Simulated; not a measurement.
LaNbO₄ — field gradients at the nuclei

The cell is a structure deposited in the COD, ions relaxed with PBE at fixed cell.

```
CELL_PARAMETERS angstrom
-2.70005 2.70005 5.83305
2.70005 -2.70005 5.83305
2.70005 2.70005 -5.83305
ATOMIC_POSITIONS crystal
La 0.50000 0.50000 0.00000
La 0.25000 0.75000 0.50000
Nb 0.00000 0.00000 0.00000
Nb 0.75000 0.25000 0.50000
O 0.24651 0.33080 0.40553
O 0.08080 0.17527 0.58429
O 0.92527 0.84098 0.59447
O 0.59098 0.49651 0.41571
O 0.50349 0.91920 0.09447
O 0.66920 0.07473 0.91571
O 0.82473 0.40902 0.90553
O 0.15902 0.75349 0.08429
```

Sites (sets of like atoms) are named by element and the number of their first atom in this list.

The numbers come from a DFT calculation (r2SCAN, plane waves and PAW, scalar-relativistic, 500 eV cutoff, Γ-centred 5×5×5 k-points, Fermi–Dirac smearing 0.02 eV).

V_zz is the principal component of the electric field gradient with the largest magnitude, η = (V_xx − V_yy)/V_zz and C_Q = eQV_zz/h. Directions are in the Cartesian axes of the cell vectors above, for the atom listed; none is given where the gradient is under 0.02 or η is above 0.95.

Task: What field gradients does the calculation give at each kind of site?

Result: 

```
site  first atom                                               first shell  V_zz (10²¹ V/m²)     η  direction of V_zz (x, y, z)
  La           1                                        8 O at 2.50–2.51 Å             -5.69  0.00               0.00 0.00 1.00
  Nb           3                         4 O at 1.87 Å; also 4 O at 2.96 Å              6.86  0.00               0.00 0.00 1.00
   O           5  1 Nb at 1.87 Å; also 2 La at 2.50–2.51 Å, 1 Nb at 2.96 Å              1.46  0.33               0.80 0.39 0.46
```

An axis of threefold or higher order runs through La and Nb, so V_zz lies along it and η is zero. At O V_zz points along its bond to Nb (within 8°).

Without spin–orbit coupling (the program notes it for La and Nb) the gradients can shift by some per cent, and by up to a factor of two, as the program warns.

Hardware: 1 thread of AMD EPYC 9R45 96-Core Processor (Zen 5) (x86_64; 44 cores open to the job, memory cap 2.5 GiB, no GPU), a shared host with a load of 0.7 a core. Wall time 21 s, CPU time 20 s, peak memory 1.3 GiB.
